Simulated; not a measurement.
The guess for SnGeTe3 was proposed by analogy with related compounds (P3m1, No. 156). Its size is a guess.

```
Sn Ge Te
1.0
     4.15000    0.00000    0.00000
    -2.07500    3.59401    0.00000
     0.00000    0.00000    9.65000
Sn Ge Te
1 1 3
Direct
  0.00000 0.00000 0.37000
  0.33333 0.66667 0.00000
  0.33333 0.66667 0.54000
  0.66667 0.33333 0.17600
  0.00000 0.00000 0.82400
```

These are results of DFT PBE, scalar-relativistic, plane waves, PAW, not measurements. Cutoff 420 eV, Gaussian smearing, Γ-centred meshes. Cell and atoms relax first on a coarse mesh, the cell is then made exact in the group found at 0.06 to 0.08 Å, and last on a converged mesh; the steps can't lower the symmetry of their start. No spin polarisation.

A guess keeps its type if space group and coordination stay and the shape of the cell changes little (axis ratios within about 15 %, angles within 6°); the volume may change.

Question: Will the relaxed cell still be of the starting type?

Answer: It keeps its type. The symmetry stays P3m1 (No. 156). The volume per atom grows by 6.7 %, from 28.8 to 30.7 Å³. The shortest distance goes from 2.90 Å (Sn–Te) to 2.84 Å (Ge–Te). The ratio c/a of the conventional cell changes by a factor of 1.04. Counting neighbours within 15 % of an atom's shortest distance, the start has Ge 6, Sn 6, Te 3/6 and the end Ge 6, Sn 6, Te 3/6.

The last run used a 12×12×4 mesh (in the run's order of axes) for its 5-atom cell and Gaussian smearing of 0.10 eV. No dispersion correction is applied, so the spacing and binding between layers, chains or molecules are poorly described. Spin–orbit coupling, which can matter for Te, is left out. A structure relaxed within its symmetry needn't be a true minimum. Another cell of the same search, in R-3, lies 27 meV/atom lower, so this cell isn't the stable form at this level.

In counts of neighbours, a slash parts the counts of unlike sites.

Cost: 3 of the runs behind this (PBE cell relaxation; inputs of 5 to 10 atoms) needed 72 s to 14 min of wall time each, on one thread of Intel Xeon at 2.5 GHz (Skylake/Cascade Lake). Launch command: `dft run input.yaml --threads 1 --pin off --max-ram 2560MiB --backend cpu --events-out ev --progress --plain --runs-dir out`. The hosts were shared, and the program was a development build.
